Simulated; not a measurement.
Free-standing sheet of LuSI:

```
Lu S I
1.0
     3.90626    0.00000    0.00000
    -1.95313    3.38292    0.00000
     0.00000    0.00000   32.00000
Lu S I
1 1 1
Direct
  0.00000 0.00000 0.50944
  0.33333 0.66667 0.54979
  0.33333 0.66667 0.44076
```

All numbers below come from an electronic-structure code, DFT PBE+D3(BJ), scalar-relativistic, plane waves, PAW. Settings: cutoff 420 eV, Γ-centred mesh 9×9×1 on the computed 3-atom cell, Gaussian smearing of 0.02 eV; no spin polarisation. The sheet is isolated along c (Coulomb cut-off).

Without a field its gap is 2.43 eV.

(1) An external electric field is applied along +c with the atoms held. How do the gap, the energy and the largest force respond?

All gaps are read on the mesh alone.

Spin-orbit coupling is left out, which matters for the bands of heavy elements. The sheet is a generated trial structure of the 1H type, which may not exist. An odd k mesh misses the midpoints of the zone's edges, so a slab's gap and band edges read on it can be off.

Results:

(1) 
```tsv
field (V/Å)	gap	ΔE (meV/cell)	largest force (eV/Å)
-0.20	2.38 eV	-22.1	0.078
+0.10	2.45 eV	5.2	0.045
+0.20	2.48 eV	6.6	0.085
+0.35	2.51 eV	1.3	0.147
```

The energies follow ΔE = −p·F − ½·α·F² with |p| = 0.072 e·Å and α = 0.389 e·Å²/V a cell (5.6 Å³ as a polarisability volume), for clamped atoms.

Wall-clock times with 3 atoms in the input: PBE+D3(BJ) single point (4 runs), 21 to 22 s each; PBE+D3(BJ) cell relaxation, 24 s. They ran on 2 threads of Arm Neoverse V1. Launch command: `dft run input.yaml --threads 2 --pin off --max-ram 5632MiB --backend cpu --events-out ev --progress --plain --runs-dir out`. This isn't a like-for-like benchmark. The hosts were shared with other jobs. The program was a development build.
